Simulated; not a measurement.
Method: DFT PBE, scalar-relativistic, plane waves, PAW, and for the lanthanide a 4f-in-core norm-conserving potential. All cells share a 770 eV cutoff and Γ-centred k meshes spaced at most about 0.3 Å⁻¹ (about 0.25 or finer for metals, 2π included). No spin polarisation in the final relaxations.

Temperature and zero-point effects are left out.

Two relaxed structures of ErBi:

A.

```
Er Bi
1.0
     3.86069    0.00000    0.00000
     0.00000    3.86069    0.00000
     0.00000    0.00000    3.86069
Er Bi
1 1
Direct
  0.50000 0.50000 0.50000
  0.00000 0.00000 0.00000
```

B.

```
Er Bi
1.0
     4.43132    0.00000    0.00000
    -2.21566    3.83763    0.00000
     0.00000    0.00000    7.46971
Er Bi
2 2
Direct
  0.00000 0.00000 0.00000
  0.00000 0.00000 0.50000
  0.33333 0.66667 0.25000
  0.66667 0.33333 0.75000
```

Task: Which form is favoured at zero pressure, and by what margin per atom?

Result: B is lower, by 246 meV/atom. A has the caesium chloride type, space group Pm-3m (No. 221), 28.8 Å³/atom and no gap on its mesh; B has the nickel arsenide type, space group P6_3/mmc (No. 194), 31.8 Å³/atom and no gap. Counting all near atoms (those within 1.25 times the shortest distance at each site; a plus sign parts nearer from farther groups), A has Er 8+6, Bi 8+6 and B has Er 6+2, Bi 6. The lower one is the more open, so pressure narrows the difference. In A, around Er lie 8 Bi at 3.34 Å and 6 Er at 3.86 Å; Bi is surrounded by 8 Er at 3.34 Å and 6 Bi at 3.86 Å. In B, around Er lie 6 Bi at 3.17 Å and 2 Er at 3.73 Å; Bi is surrounded by 6 Er at 3.17 Å. Both come from invented guesses. A third cell relaxed alike, in Fm-3m, lies 32 meV/atom below the lower of the two. The part of the Crystallography Open Database at hand lists ErBi in space group No. 225; sharing a group (Fm-3m) doesn't make a cell the listed structure.

Spin–orbit coupling, which can matter for Bi, is left out. Cells relaxed within their symmetry can be saddle points.

The lanthanide is trivalent by construction, without f bands, f moments or other valences.

Timing: 3 of the runs behind this (PBE cell relaxation; inputs of 2 to 4 atoms) took 71 s to 2.8 min of wall time each, on one thread of Arm Neoverse V1. Launch command: `dft run input.yaml --threads 1 --pin off --max-ram 2560MiB --backend cpu --events-out ev --progress --plain --runs-dir out`. The hosts were shared, so the times are rough. The program was a development build.
